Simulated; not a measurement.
All numbers below come from DFT PBE, scalar-relativistic, plane waves, PAW. All cells share a 420 eV cutoff and Γ-centred k meshes spaced at most about 0.3 Å⁻¹ (about 0.25 or finer for metals, 2π included). No spin polarisation.

Each guess is relaxed in cell and atoms at zero pressure, on a coarse mesh first where it starts far from rest and then on a converged one. The steps can't lower the symmetry of the start, but it can rise. Energies are static (0 K, no zero-point motion).

Two unrelaxed guesses for GeSb4Se:

A.

```
CELL_PARAMETERS angstrom
0.00000 4.25419 4.25419
4.25419 0.00000 4.25419
4.25419 4.25419 0.00000
ATOMIC_POSITIONS crystal
Ge 0.00000 0.00000 0.00000
Sb 0.87064 0.37645 0.37645
Sb 0.37645 0.37645 0.37645
Sb 0.37645 0.37645 0.87064
Sb 0.37645 0.87064 0.37645
Se 0.75000 0.75000 0.75000
```

B.

```
CELL_PARAMETERS angstrom
4.40149 -4.55135 0.00000
4.40149 4.55135 0.00000
0.00000 0.00000 3.97772
ATOMIC_POSITIONS crystal
Ge 0.00000 0.00000 0.00000
Sb 0.20415 0.20415 0.50000
Sb 0.79585 0.79585 0.50000
Sb 0.29479 0.70521 0.00000
Sb 0.70521 0.29479 0.00000
Se 0.50000 0.50000 0.50000
```

**Question.** Do they relax into the same structure? If not, which is lower?

**Answer.** No. B ends lower, by 10 meV/atom. A: F-43m at 25.7 Å³/atom → F-43m at 27.7 Å³/atom; B: Cmmm at 26.6 Å³/atom → Cmmm at 30.9 Å³/atom. Counting Ge or Sb atoms around Se (for each partner element, those within 1.25 times its shortest distance or 1.15 times the sum of covalent radii, where it is the nearest in units of that sum or under 1.3; the shortest distance is added where it is long for a bond), the end of A has Se 12 from 3.6 Å and the end of B has Se 6. The end of A holds Sb–Sb bonds in all directions (shortest 3.04 Å); in the end of B the shortest Sb–Sb distance is 3.73 Å. End of A. Conventional cell: a = 8.726 Å. Ge is surrounded by 12 Sb at 3.62 Å and 4 Se at 3.78 Å; Sb is surrounded by 6 Sb at 3.04–3.14 Å, 3 Se at 3.61 Å and 3 Ge at 3.62 Å; Se is surrounded by 12 Sb at 3.61 Å and 4 Ge at 3.78 Å. End of B. Conventional cell: a = 9.956 Å, b = 9.978 Å, c = 3.731 Å. Ge has 6 Sb at 2.74–2.79 Å; around Sb on a site of symmetry m2m lie 2 Ge at 2.79 Å and 1 Se at 2.92 Å; Se is surrounded by 6 Sb at 2.91–2.92 Å; 1 more site not described.

Ends held by symmetry can be saddle points. Neither end is the lowest form computed: that has space group P6/mmm (No. 191) and lies 258 meV/atom below the better end. Even the lowest of the cells shown lies +0.50 eV/atom against the elements. For metals, differences of a few meV/atom aren't resolved. Spin–orbit coupling, which can matter for Sb, is left out. Some types were kept out of the candidates beforehand, so the set may lack a known form.
